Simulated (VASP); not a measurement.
GePd:

```xyz
4
Lattice="3.8700 0.0000 0.0000 -1.9350 3.3515 0.0000 0.0000 0.0000 5.0300" Properties=species:S:1:pos:R:3 pbc="T T T"
Ge    0.0000    2.2343    1.2575
Ge    1.9350    1.1172    3.7725
Pd    0.0000    0.0000    2.5150
Pd    0.0000    0.0000    0.0000
```

The cell was built by a generator and needn't be a form met in nature.

* Program: VASP 6.6.1
* Task: relaxation of cell and atoms
* Functional: PBE
* Potentials or basis: VASP PAW PBE potentials, release 64 (Ge_d, Pd)
* Cutoff: 520 eV
* k mesh: 6 × 6 × 4
* Occupations: gaussian, width 0.15 eV
* Spin: no spin polarisation

At the start: pressure 11.1 GPa; volume 16.31 Å³/atom.

Q: How do energy, volume and symmetry change on relaxing?

A: Over 17 steps the energy falls by 110.2 meV/atom and the volume is 17.30 Å³/atom (+6.1 %); space group P6_3/mmc (No. 194, to 0.05 Å).

Step by step:
```
step  energy change (eV)  largest force (eV/Å)  pressure (GPa)  volume (Å³)
   1              0.0000                0.0000           11.14        65.24
   2             -0.1814                0.0000           -9.57        76.32
   3             -0.3262                0.0000           -2.63        71.37
   4             -0.3264                0.0000           -2.56        71.25
   5             -0.3898                0.0000            0.05        69.50
   6             -0.4030                0.0000            2.29        68.22
   7             -0.4339                0.0000           -0.31        69.58
   8             -0.4355                0.0000           -1.89        70.05
   9             -0.4355                0.0000           -1.66        69.84
  10             -0.4375                0.0000           -0.21        69.27
  11             -0.4403                0.0000           -1.05        69.52
  12             -0.4402                0.0000           -0.50        69.48
  13             -0.4403                0.0000           -0.68        69.50
  14             -0.4404                0.0000           -0.60        69.51
  15             -0.4403                0.0000           -0.68        69.52
  16             -0.4401                0.0000            0.82        68.90
  17             -0.4409                0.0000            0.31        69.21
```

Final structure:
```cif
data_structure
_symmetry_space_group_name_H-M 'P 1'
_symmetry_Int_Tables_number 1
_cell_length_a 3.7137
_cell_length_b 3.7137
_cell_length_c 5.7949
_cell_angle_alpha 90.000
_cell_angle_beta 90.000
_cell_angle_gamma 120.000
_cell_volume 69.21
loop_
_atom_site_label
_atom_site_type_symbol
_atom_site_fract_x
_atom_site_fract_y
_atom_site_fract_z
_atom_site_occupancy
Ge1 Ge 0.33333 0.66667 0.25000 1
Ge2 Ge 0.66667 0.33333 0.75000 1
Pd1 Pd 0.00000 0.00000 0.50000 1
Pd2 Pd 0.00000 0.00000 0.00000 1
```

The PBE cell relaxation behind this (4 atoms in its input) took 84 s of wall time on 2 MPI ranks of Intel Xeon Platinum 8488C (Sapphire Rapids). Launch command: `mpirun -np 2 vasp_std > vasp.out`. The host was shared with other jobs.
